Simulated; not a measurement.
Level of theory: DFT PBE, scalar-relativistic, plane waves, PAW. All cells share a 420 eV cutoff and Γ-centred k meshes spaced at most about 0.3 Å⁻¹ (about 0.25 or finer for metals, 2π included). No spin polarisation.

All energies are static (0 K, no zero-point motion).

Two relaxed structures of Ge2BiO2:

A.

```yaml
crystal:
  lattice:
    - [3.38965, 0.00000, 0.00000]
    - [-1.69483, 2.93552, 0.00000]
    - [0.00000, 0.00000, 9.13181]
  atoms:
    - { symbol: Ge, position: [0.33333, 0.66667, 0.63024] }
    - { symbol: Ge, position: [0.66667, 0.33333, 0.36976] }
    - { symbol: Bi, position: [0.00000, 0.00000, 0.00000] }
    - { symbol: O, position: [0.00000, 0.00000, 0.71916] }
    - { symbol: O, position: [0.00000, 0.00000, 0.28084] }
```

B.

```yaml
crystal:
  lattice:
    - [-1.75549, 1.75549, 7.72014]
    - [1.75549, -1.75549, 7.72014]
    - [1.75549, 1.75549, -7.72014]
  atoms:
    - { symbol: Ge, position: [0.67919, 0.67919, 0.00000] }
    - { symbol: Ge, position: [0.32081, 0.32081, 0.00000] }
    - { symbol: Bi, position: [0.00000, 0.00000, 0.00000] }
    - { symbol: O, position: [0.75000, 0.25000, 0.50000] }
    - { symbol: O, position: [0.25000, 0.75000, 0.50000] }
```

Question: Which is lower in energy, and by how much?

Answer: B is lower, by 106 meV/atom. A has space group P-3m1 (No. 164), 18.2 Å³/atom and no gap on its mesh; B has space group I4/mmm (No. 139), 19.0 Å³/atom and no gap. The shortest distance is 2.12 Å (Ge–O) in A and 2.07 Å (Ge–O) in B. In A, Ge is surrounded by 3 O at 2.12 Å; Bi has 2 O at 2.56 Å; O has 3 Ge at 2.12 Å and 1 Bi at 2.56 Å. In B, around Ge lie 4 O at 2.07 Å, 4 Ge at 3.31 Å, 4 Ge at 3.51 Å and 4 Bi at 3.72 Å; Bi is surrounded by 4 Bi at 3.51 Å and 8 Ge at 3.72 Å; around O lie 4 Ge at 2.07 Å and 4 O at 2.48 Å. Both come from invented guesses.

Weakly bound directions are ill-defined at this level, which has no dispersion term (P-3m1), and this can change margins and order among such cells. These runs have no spin–orbit coupling, which can matter for Bi. In P-3m1, I4/mmm an odd number of electrons in the primitive cell allows no gap without spin; a larger cell or a magnetic state could open one. Cells relaxed within their symmetry can be saddle points.
